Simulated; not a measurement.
Kick test of a cell of VCrO₄

The structure comes from a generated guess, relaxed at this level; another structure or a mixture of phases may lie lower.

Theory: DFT PBE, scalar-relativistic, plane waves, PAW. Plane waves to 420 eV, a k mesh through Γ of 8×8×10 on the computed 6-atom cell and Gaussian smearing (0.10 eV); collinear spin from starting moments 0.7 2.1 0.0 0.0 0.0 0.0 μB.

The cell below (6 atoms, space group Cmmm (No. 65)) is relaxed within its symmetry.

```
V Cr O
1.0
     3.17708   -3.21316    0.00000
     3.17708    3.21316    0.00000
     0.00000    0.00000    2.87777
V Cr O
1 1 4
Direct
  0.00000 0.00000 0.00000
  0.50000 0.50000 0.50000
  0.19725 0.80275 0.50000
  0.80275 0.19725 0.50000
  0.30061 0.30061 0.00000
  0.69939 0.69939 0.00000
```

For the test it was strained at random (σ = 1.5 % a component), the atoms were moved at random (σ = 0.05 Å), and all was relaxed again on a coarse 8×6×6 mesh (in the run’s order of axes) with 0.20 eV smearing, with no symmetry imposed.

No Hubbard U is applied to the open shell of Cr and V. The magnetic state reached may not be the lowest.

Q: Is the structure stable against such a distortion?

A: It doesn't return. The energy falls by 8 meV/atom on that mesh, the volume changes by 1.9 %, and the end has space group Cmm2 (No. 35) at a loose tolerance. Relaxed again on an 8×8×10 mesh with 0.10 eV smearing, the new structure lies 8 meV/atom below the first (mesh in the axes of the run's cell; the cell below is made exact in the group named). Space group Cmm2 (No. 35), orthorhombic, a = 6.237 Å, b = 6.511 Å, c = 2.950 Å. V is surrounded by 2 O at 1.75 Å, 2 O at 1.88 Å and 2 O at 2.19 Å; Cr has 6 O at 1.93–1.96 Å; O on its first site is surrounded by 1 V at 1.75 Å, 1 Cr at 1.96 Å and 1 V at 2.19 Å; O on its second site is surrounded by 1 V at 1.88 Å and 2 Cr at 1.93–1.96 Å.

```
V Cr O
1.0
     3.11867   -3.25564    0.00000
     3.11867    3.25564    0.00000
     0.00000    0.00000    2.94995
V Cr O
1 1 4
Cartesian
  3.1187 0.0000 0.2447
  0.0000 0.0000 1.4412
  3.1187 -1.2924 1.4242
  3.1187 1.2924 1.4242
  4.9698 0.0000 2.8953
  1.2675 0.0000 2.8953
```

Wall-clock times with 6 atoms in the input, where recorded: PBE single point, 5.2 s on 4 threads; PBE cell relaxation (3 runs), 88 s to 3.2 min each on 1 to 4 threads. They ran on Arm Neoverse V2. Launch command of the longest: `dft run input.yaml --threads 4 --pin off --max-ram 10240MiB --backend cpu --events-out ev --progress --plain --runs-dir out`. The times give a sense of scale, and aren't a controlled comparison. The hosts were shared, so the times are rough. The program was a development build.
